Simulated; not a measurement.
Level of theory: DFT PBE, scalar-relativistic, plane waves, PAW. All cells share a 420 eV cutoff and Γ-centred k meshes spaced at most about 0.3 Å⁻¹ (2π included). No spin polarisation.

Each guess is relaxed in cell and atoms at zero pressure, on a coarse mesh first where it starts far from rest and then on a converged one. The steps can't lower the symmetry of the start, but it can rise. Energies are static (0 K, no zero-point motion).

Two unrelaxed guesses for Mg3ZnS4:

A.

```yaml
crystal:
  lattice:
    - [5.42980, 0.00000, 0.00000]
    - [0.00000, 5.42980, 0.00000]
    - [0.00000, 0.00000, 5.42980]
  atoms:
    - { symbol: Mg, position: [0.00000, 0.00000, 0.50000] }
    - { symbol: Mg, position: [0.00000, 0.50000, 0.00000] }
    - { symbol: Mg, position: [0.50000, 0.00000, 0.00000] }
    - { symbol: Zn, position: [0.50000, 0.50000, 0.50000] }
    - { symbol: S, position: [0.25000, 0.25000, 0.25000] }
    - { symbol: S, position: [0.25000, 0.75000, 0.75000] }
    - { symbol: S, position: [0.75000, 0.25000, 0.75000] }
    - { symbol: S, position: [0.75000, 0.75000, 0.25000] }
```

B.

```yaml
crystal:
  lattice:
    - [-2.71490, 2.71490, 5.42980]
    - [2.71490, -2.71490, 5.42980]
    - [2.71490, 2.71490, -5.42980]
  atoms:
    - { symbol: Mg, position: [0.75000, 0.25000, 0.50000] }
    - { symbol: Mg, position: [0.25000, 0.75000, 0.50000] }
    - { symbol: Mg, position: [0.50000, 0.50000, 0.00000] }
    - { symbol: Zn, position: [0.00000, 0.00000, 0.00000] }
    - { symbol: S, position: [0.50000, 0.00000, 0.50000] }
    - { symbol: S, position: [0.00000, 0.50000, 0.50000] }
    - { symbol: S, position: [0.25000, 0.25000, 0.00000] }
    - { symbol: S, position: [0.75000, 0.75000, 0.00000] }
```

Question: Where do they end, and which end is lower?

Answer: A ends lower, by 67 meV/atom. A: P-43m at 20.0 Å³/atom → P-43m at 22.4 Å³/atom; B: I4/mmm at 20.0 Å³/atom → I4/mmm at 17.6 Å³/atom. Counting S atoms around Mg and Zn (those within 1.25 times the shortest such distance or 1.15 times the sum of covalent radii), the end of A has Mg 4, Zn 4 and the end of B has Mg 6, Zn 6. End of A. Conventional cell: a = 5.635 Å. Around Mg lie 4 S at 2.46 Å; around Zn lie 4 S at 2.38 Å; S has 1 Zn at 2.38 Å and 3 Mg at 2.46 Å. End of B. Conventional cell: a = 5.206 Å, c = 10.385 Å. Mg on a site of symmetry -4m2 has 6 S at 2.60 Å; around Zn lie 6 S at 2.55–2.60 Å; S on a site of symmetry mmm is surrounded by 4 Mg at 2.60 Å and 2 Zn at 2.60 Å; 2 more sites not described.

Cells without such a test can be saddle points. Shaken at random and relaxed again, the end of A came back.
